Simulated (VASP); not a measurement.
# HgSe in VASP: how settings move the PBE single point

The PBE single point of HgSe (zincblende), under +3.0 % equal strain in all directions is repeated with altered inputs. Which of them can be trusted?

Program: VASP 6.6.1. PAW datasets, plane waves. Computed at 0 K without zero-point motion; spin polarisation is off.

### Step 1. The structure to begin with

The cell comes from an earlier relaxation with r2SCAN in another program.

It is cubic, F-43m (No. 216); conventional cell a = 6.371 Å, 32.32 Å³ an atom. Hg has 4 Se at 2.76 Å; Se has 4 Hg at 2.76 Å.

Structure file:

```
CELL_PARAMETERS angstrom
0.00000 3.18545 3.18545
3.18545 0.00000 3.18545
3.18545 3.18545 0.00000
ATOMIC_POSITIONS crystal
Hg 0.00000 0.00000 0.00000
Se 0.25000 0.25000 0.25000
```

### Step 2. Baseline

INCAR reads:

```
ENCUT = 520.000000
SIGMA = 0.020000
EDIFF = 1.00e-07
GGA = PE
PREC = Accurate
IBRION = -1
ISIF = 2
ISMEAR = -1
NBANDS = 16
NELM = 120
NSW = 0
LASPH = .TRUE.
LCHARG = .TRUE.
LELF = .TRUE.
LWAVE = .FALSE.
LREAL = .FALSE.
```

KPOINTS reads:

```
KPOINTS created by Atomic Simulation Environment
0
Gamma
8 8 8
0 0 0
```

POSCAR reads:

```
Hg Se
 1.0000000000000000
     0.0000000000000000    3.1854450500999998    3.1854450500999998
     3.1854450500999998    0.0000000000000000    3.1854450500999998
     3.1854450500999998    3.1854450500999998    0.0000000000000000
 Hg  Se
   1   1
Cartesian
  0.0000000000000000  0.0000000000000000  0.0000000000000000
  1.5927225250499999  1.5927225250499999  1.5927225250499999
```

A file KPOINTS_OPT adds named points for the levels; it doesn't enter the self-consistent loop.

Potentials: the recommended PBE PAW datasets, 18 valence electrons.

Launch:

```
> mpirun -np 1 vasp_std
```

The closing lines of the self-consistent loop in OSZICAR:

```text
DAV:  11    -0.407092107595E+01   -0.17622E-04   -0.52209E-05  1112   0.658E-02    0.221E-02
DAV:  12    -0.407091970083E+01    0.13751E-05   -0.65435E-06  1072   0.303E-02    0.690E-03
DAV:  13    -0.407091974175E+01   -0.40920E-07   -0.49922E-07  1120   0.419E-03
   1 F= -.40709197E+01 E0= -.40708392E+01  d E =-.161033E-03
```

Run time: 30 s. Hardware: 1 MPI rank of Intel Xeon Platinum 8488C, shared host; peak memory 0.21 GiB.

Values of the reference: energy (σ→0) -4.0708 eV, pressure -1.82 GPa, gap on the mesh 0.00 eV.

### Step 3. Try 1

INCAR reads:

```
ENCUT = 520.000000
SIGMA = 0.020000
EDIFF = 1.00e-07
GGA = PE
IBRION = -1
ISIF = 2
ISMEAR = -1
NBANDS = 16
NELM = 120
NSW = 0
LASPH = .TRUE.
LCHARG = .FALSE.
LWAVE = .FALSE.
LREAL = .FALSE.
PREC = Medium
```

KPOINTS is that of step 2.

POSCAR is that of step 2.

Launch:

```
> mpirun -np 1 vasp_std
```

Printed to the terminal (iteration lines stand in OSZICAR):

```text
POSCAR found type information on POSCAR HgSe
 POSCAR found :  2 types and       2 ions
 LDA part: xc-table for (Slater+PW92), standard interpolation
 POSCAR, INCAR and KPOINTS ok, starting setup
 FFT: planning ... GRIDC
 FFT: planning ... GRID_SOFT
 FFT: planning ... GRID
 WAVECAR not read
 entering main loop
```

OSZICAR:

```text
N       E                     dE             d eps       ncg     rms          rms(c)
DAV:   1     0.110817283366E+03    0.11082E+03   -0.83499E+03   928   0.985E+02
DAV:   2     0.226494260853E-01   -0.11079E+03   -0.10329E+03  1072   0.236E+02
DAV:   3    -0.435746034075E+01   -0.43801E+01   -0.43676E+01  1128   0.478E+01
DAV:   4    -0.437700237238E+01   -0.19542E-01   -0.19541E-01  1152   0.330E+00
DAV:   5    -0.437711506202E+01   -0.11269E-03   -0.11269E-03  1168   0.222E-01    0.574E+00
DAV:   6    -0.407907658467E+01    0.29804E+00   -0.50825E-01  1368   0.937E+00    0.479E+00
DAV:   7    -0.407176653626E+01    0.73100E-02   -0.98625E-02  1008   0.217E+00    0.233E+00
DAV:   8    -0.407107997839E+01    0.68656E-03   -0.10260E-02  1064   0.116E+00    0.161E-01
DAV:   9    -0.407100063553E+01    0.79343E-04   -0.12536E-03  1136   0.459E-01    0.461E-02
DAV:  10    -0.407101589767E+01   -0.15262E-04   -0.14500E-04  1120   0.138E-01    0.339E-02
DAV:  11    -0.407103349790E+01   -0.17600E-04   -0.52204E-05  1112   0.658E-02    0.222E-02
DAV:  12    -0.407103213012E+01    0.13678E-05   -0.65430E-06  1072   0.303E-02    0.692E-03
DAV:  13    -0.407103217082E+01   -0.40701E-07   -0.49934E-07  1120   0.419E-03
   1 F= -.40710322E+01 E0= -.40709517E+01  d E =-.161033E-03
```

OUTCAR, selected sections:

```text
k-points           NKPTS =     29   k-points in BZ     NKDIM =     29   number of bands    NBANDS=     16

   NELECT =      18.0000    total number of electrons

   dimension x,y,z NGX =    28 NGY =   28 NGZ =   28
   dimension x,y,z NGXF=    32 NGYF=   32 NGZF=   32

  energy-cutoff  :      520.00
  volume of cell :       64.65
      direct lattice vectors                 reciprocal lattice vectors
     0.000000000  3.185445050  3.185445050    -0.156963938  0.156963938  0.156963938
     3.185445050  0.000000000  3.185445050     0.156963938 -0.156963938  0.156963938
     3.185445050  3.185445050  0.000000000     0.156963938  0.156963938 -0.156963938

 k-points in reciprocal lattice and weights: KPOINTS created by Atomic Simulation Env
   0.00000000  0.00000000  0.00000000       0.002
   0.12500000  0.00000000  0.00000000       0.016
   0.25000000  0.00000000  0.00000000       0.016
   0.37500000  0.00000000  0.00000000       0.016
   0.50000000  0.00000000  0.00000000       0.008
   0.12500000  0.12500000  0.00000000       0.012
   0.25000000  0.12500000  0.00000000       0.047
   0.37500000  0.12500000  0.00000000       0.047
[... 21 more k-points ...]

 E-fermi :   0.5267

 k-point     1 :       0.0000    0.0000    0.0000
  band No.  band energies     occupation
      1     -12.0695      2.00000
      2      -5.9214      2.00000
      3      -5.9214      2.00000
      4      -5.9214      2.00000
      5      -5.3941      2.00000
      6      -5.3941      2.00000
      7      -0.5936      2.00000
      8       0.5122      1.34781
      9       0.5122      1.34766
     10       0.5122      1.34766
     11       6.1440      0.00000
     12       6.1440      0.00000
     13       6.1440      0.00000
     14       8.7416      0.00000
     15      11.5624      0.00000
     16      11.5624      0.00000

 k-point     2 :       0.1250    0.0000    0.0000
  band No.  band energies     occupation
      1     -12.0220      2.00000
      2      -5.8990      2.00000
      3      -5.8990      2.00000
      4      -5.8887      2.00000
      5      -5.3952      2.00000
      6      -5.3952      2.00000
      7      -1.3099      2.00000
      8       0.3939      1.99739
      9       0.3939      1.99739
     10       1.0278      0.00000
     11       5.7841      0.00000
     12       6.3213      0.00000
     13       6.3213      0.00000
     14       9.6734      0.00000
     15      10.8428      0.00000
     16      10.8428      0.00000

 k-point     3 :       0.2500    0.0000    0.0000
  band No.  band energies     occupation
      1     -11.9048      2.00000
      2      -5.8494      2.00000
      3      -5.8494      2.00000
      4      -5.7543      2.00000
      5      -5.3911      2.00000
      6      -5.3911      2.00000
      7      -2.4485      2.00000
      8       0.1267      2.00000
      9       0.1267      2.00000
     10       1.4925      0.00000
     11       5.8429      0.00000
     12       6.6457      0.00000
     13       6.6457      0.00000
     14      10.0219      0.00000
     15      10.5649      0.00000
     16      10.5649      0.00000

[... the tables of k-points 4 to 29 left out ...]

  Total       -0.7317108     -0.7317108     -0.7317108      0.0000000      0.0000000      0.0000000
  in kB      -18.1346709    -18.1346709    -18.1346709      0.0000000      0.0000000      0.0000000
  external PRESSURE =     -18.1346709 kB  Pullay stress =       0.0000000 kB

 POSITION                                       TOTAL-FORCE (eV/Angst)
 -----------------------------------------------------------------------------------
      0.00000      0.00000      0.00000         0.000000      0.000000      0.000000
      1.59272      1.59272      1.59272        -0.000000     -0.000000     -0.000000
 -----------------------------------------------------------------------------------
    total drift:                                0.000006      0.000006      0.000008

  FREE ENERGIE OF THE ION-ELECTRON SYSTEM (eV)
  ---------------------------------------------------
  free  energy   TOTEN  =        -4.0710321708 eV

  energy  without entropy=       -4.0708711380  energy(sigma->0) =       -4.07095165
```

It took 15 s on 1 MPI rank of Intel Xeon Platinum 8488C, shared host; peak memory 0.14 GiB.

Changed: PREC = Medium. The run ends normally. Against the reference the energy moves by -0.1 meV/atom.

### Step 4. Try 2

INCAR: that of step 2 with these lines changed.

```diff
@@ -12,5 +12,10 @@
 LASPH = .TRUE.
-LCHARG = .TRUE.
-LELF = .TRUE.
+LCHARG = .FALSE.
 LWAVE = .FALSE.
 LREAL = .FALSE.
+LDAU = .TRUE.
+LDAUTYPE = 2
+LDAUL = 2 -1
+LDAUU = 6.0 0
+LDAUJ = 0 0
+LMAXMIX = 4
```

KPOINTS is that of step 2.

POSCAR is that of step 2.

Launch:

```
> mpirun -np 1 vasp_std
```

Standard output, without the iteration lines:

```text
POSCAR found type information on POSCAR HgSe
 POSCAR found :  2 types and       2 ions
 LDA part: xc-table for (Slater+PW92), standard interpolation
 POSCAR, INCAR and KPOINTS ok, starting setup
 FFT: planning ... GRIDC
 FFT: planning ... GRID_SOFT
 FFT: planning ... GRID
 WAVECAR not read
 entering main loop
```

OSZICAR:

```text
N       E                     dE             d eps       ncg     rms          rms(c)
DAV:   1     0.112213159613E+03    0.11221E+03   -0.85765E+03   936   0.985E+02
DAV:   2     0.130645945139E+01   -0.11091E+03   -0.10619E+03  1112   0.228E+02
DAV:   3    -0.321065627939E+01   -0.45171E+01   -0.45094E+01  1104   0.501E+01
DAV:   4    -0.323126684870E+01   -0.20611E-01   -0.20610E-01  1192   0.365E+00
DAV:   5    -0.323137925240E+01   -0.11240E-03   -0.11240E-03  1136   0.228E-01    0.936E+00
DAV:   6    -0.300610763623E+01    0.22527E+00   -0.52017E-01  1184   0.779E+00    0.609E+00
DAV:   7    -0.303174226582E+01   -0.25635E-01   -0.13130E-01   976   0.252E+00    0.239E+00
DAV:   8    -0.303881217394E+01   -0.70699E-02   -0.22924E-02  1088   0.162E+00    0.350E-01
DAV:   9    -0.303913866379E+01   -0.32649E-03   -0.18306E-03  1040   0.470E-01    0.959E-02
DAV:  10    -0.303915114311E+01   -0.12479E-04   -0.14810E-04  1224   0.129E-01    0.487E-02
DAV:  11    -0.303917888515E+01   -0.27742E-04   -0.69762E-05  1088   0.746E-02    0.163E-02
DAV:  12    -0.303917918199E+01   -0.29685E-06   -0.29234E-06  1168   0.115E-02    0.765E-03
DAV:  13    -0.303917978409E+01   -0.60210E-06   -0.94574E-07  1096   0.587E-03    0.358E-03
DAV:  14    -0.303918011523E+01   -0.33114E-06   -0.43732E-07  1160   0.486E-03    0.195E-03
DAV:  15    -0.303918015071E+01   -0.35485E-07   -0.11808E-08   896   0.669E-04
   1 F= -.30391802E+01 E0= -.30390929E+01  d E =-.174537E-03
```

Parts of OUTCAR:

```text
k-points           NKPTS =     29   k-points in BZ     NKDIM =     29   number of bands    NBANDS=     16

   NELECT =      18.0000    total number of electrons

   dimension x,y,z NGX =    36 NGY =   36 NGZ =   36
   dimension x,y,z NGXF=    72 NGYF=   72 NGZF=   72

  energy-cutoff  :      520.00
  volume of cell :       64.65
      direct lattice vectors                 reciprocal lattice vectors
     0.000000000  3.185445050  3.185445050    -0.156963938  0.156963938  0.156963938
     3.185445050  0.000000000  3.185445050     0.156963938 -0.156963938  0.156963938
     3.185445050  3.185445050  0.000000000     0.156963938  0.156963938 -0.156963938

 k-points in reciprocal lattice and weights: KPOINTS created by Atomic Simulation Env
   0.00000000  0.00000000  0.00000000       0.002
   0.12500000  0.00000000  0.00000000       0.016
   0.25000000  0.00000000  0.00000000       0.016
   0.37500000  0.00000000  0.00000000       0.016
   0.50000000  0.00000000  0.00000000       0.008
   0.12500000  0.12500000  0.00000000       0.012
   0.25000000  0.12500000  0.00000000       0.047
   0.37500000  0.12500000  0.00000000       0.047
[... 21 more k-points ...]

 E-fermi :   0.2302

 k-point     1 :       0.0000    0.0000    0.0000
  band No.  band energies     occupation
      1     -12.0227      2.00000
      2      -8.4436      2.00000
      3      -8.4436      2.00000
      4      -8.4436      2.00000
      5      -8.0636      2.00000
      6      -8.0636      2.00000
      7      -0.4750      2.00000
      8       0.2147      1.36821
      9       0.2147      1.36821
     10       0.2147      1.36821
     11       6.2466      0.00000
     12       6.2466      0.00000
     13       6.2466      0.00000
     14       8.7397      0.00000
     15      11.0942      0.00000
     16      11.0942      0.00000

 k-point     2 :       0.1250    0.0000    0.0000
  band No.  band energies     occupation
      1     -11.9926      2.00000
      2      -8.4285      2.00000
      3      -8.4285      2.00000
      4      -8.3816      2.00000
      5      -8.0642      2.00000
      6      -8.0642      2.00000
      7      -1.4066      2.00000
      8       0.1145      1.99386
      9       0.1145      1.99386
     10       0.9661      0.00000
     11       5.8395      0.00000
     12       6.4151      0.00000
     13       6.4151      0.00000
     14       9.6890      0.00000
     15      10.4506      0.00000
     16      10.4506      0.00000

 k-point     3 :       0.2500    0.0000    0.0000
  band No.  band energies     occupation
      1     -11.9227      2.00000
      2      -8.3949      2.00000
      3      -8.3949      2.00000
      4      -8.1929      2.00000
      5      -8.0625      2.00000
      6      -8.0625      2.00000
      7      -2.6107      2.00000
      8      -0.1109      2.00000
      9      -0.1109      2.00000
     10       1.5463      0.00000
     11       5.8442      0.00000
     12       6.6993      0.00000
     13       6.6993      0.00000
     14       9.9485      0.00000
     15      10.2123      0.00000
     16      10.2123      0.00000

[... the tables of k-points 4 to 29 left out ...]

  Total       -0.9664240     -0.9664240     -0.9664240     -0.0000000     -0.0000000      0.0000000
  in kB      -23.9517891    -23.9517891    -23.9517891     -0.0000000     -0.0000000      0.0000000
  external PRESSURE =     -23.9517891 kB  Pullay stress =       0.0000000 kB

 POSITION                                       TOTAL-FORCE (eV/Angst)
 -----------------------------------------------------------------------------------
      0.00000      0.00000      0.00000        -0.000000     -0.000000     -0.000000
      1.59272      1.59272      1.59272         0.000000      0.000000      0.000000
 -----------------------------------------------------------------------------------
    total drift:                                0.000000      0.000000      0.000000

  FREE ENERGIE OF THE ION-ELECTRON SYSTEM (eV)
  ---------------------------------------------------
  free  energy   TOTEN  =        -3.0391801507 eV

  energy  without entropy=       -3.0390056137  energy(sigma->0) =       -3.03909288
```

Run time: 27 s. Hardware: 1 MPI rank of Intel Xeon Platinum 8488C, shared host; peak memory 0.2 GiB.

Changed: LDAU = .TRUE., LDAUTYPE = 2, LDAUL = 2 -1, LDAUU = 6.0 0, LDAUJ = 0 0, LMAXMIX = 4. The run ends normally. Its total energy is on another scale than the reference's; the pressure goes from -1.8 to -2.4 GPa.

(Part 1 of 2 ends here.)
